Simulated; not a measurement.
# Understanding GdBi (zincblende structure) from first principles

The computed numbers are results of HSE06, scalar-relativistic (collinear spin) in a plane-wave PAW code at 420 eV, Γ-centred 4×4×4 mesh, 0.05 eV Gaussian smearing; PAW files: the program's generated set soft_2.

This is a trial structure: such lanthanide and actinide compounds mostly take the rock-salt structure.

The relaxed structure (symmetry read at 0.01 Å). The structure is cubic, space group F-43m (No. 216). Conventional cell: a = 7.124 Å, b = 7.124 Å, c = 7.124 Å, α = 90.00°, β = 90.00°, γ = 90.00°. Gd (site symmetry -43m) is surrounded by 4 Bi at 3.08 Å. Around Bi (site symmetry -43m) lie 4 Gd at 3.08 Å. (Shells end 15 % past the nearest neighbour.)

Results at this level of theory:

```
Volume                                       : 45.19 Å³/atom
Band gap                                     : 1.71 eV
Smallest direct gap                          : 1.71 eV (over both spins)
Magnetic state                               : ferromagnetic (the only order tried)
Site spin moments                            : Gd 7.06; Bi -0.06 μB
Spin moment of the cell                      : 7.00 μB
f electrons (orthogonalised atomic orbitals) : Gd 7.02
Bulk modulus (Birch–Murnaghan)               : 35 GPa
Pressure derivative B0′                      : 4.0
```

Formal charges Gd³⁺, Bi³⁻ leave Gd³⁺ with an open 4f⁷ shell. A part-filled shell gives a gap only if something splits it: here on each such atom exchange fills one spin channel and leaves the other empty, so the half-filled shell acts almost as a closed one, and the gap is 1.71 eV.

**Question.** What kind of gap is it?

**Answer.** It is direct, 1.71 eV. Within 0.6 eV of the edges the projected states are 69 % Bi 6p at the top of the valence band and 93 % Gd 5d at the bottom of the conduction band. The valence edge mixes anion p with metal states, so the bond is partly covalent and the gap isn't a plain transfer from Bi to Gd.

Hund's first rule gives Gd³⁺ with 7 f electrons 7 unpaired spins, a spin moment of 7 μB; the run has 7.06 μB on Gd (atomic spheres) and 7.02 f electrons on orthogonalised orbitals. The moment is close to the ion's, so in this run the shell is localised and nearly fully polarised.

**Question.** How stiff is it, in energy terms?

**Answer.** B0·V0 = 34.9 GPa × 45.20 Å³ = 9.85 eV/atom sets the scale: near the minimum ΔE ≈ ½ B0 V0 x², with x = V/V0 − 1, and a pressure of 0.3 GPa squeezes the volume by about 1 %. At the ends of the curve: x = −4.0 % predicts 7.9 meV/atom and the run gives 8.5; x = +4.0 % predicts 7.9 meV/atom and the run gives 7.4. The curve is steeper than the parabola on the compressed side and flatter on the expanded side: the bulk modulus rises with pressure.

For elements this heavy, spin–orbit coupling would shift levels and gaps; it isn't included here. The run wasn't fully tested for a lower electronic state. Pressures of hybrids are less tightly converged. Site moments are of spin, integrated over atomic spheres. No antiparallel order was tried.

Run times: 5 of the runs behind this (HSE06 single point; inputs of 2 atoms) took 50 s to 4.9 min of wall time each (median 52 s), on 4 threads (processor not recorded). The program was a development build.
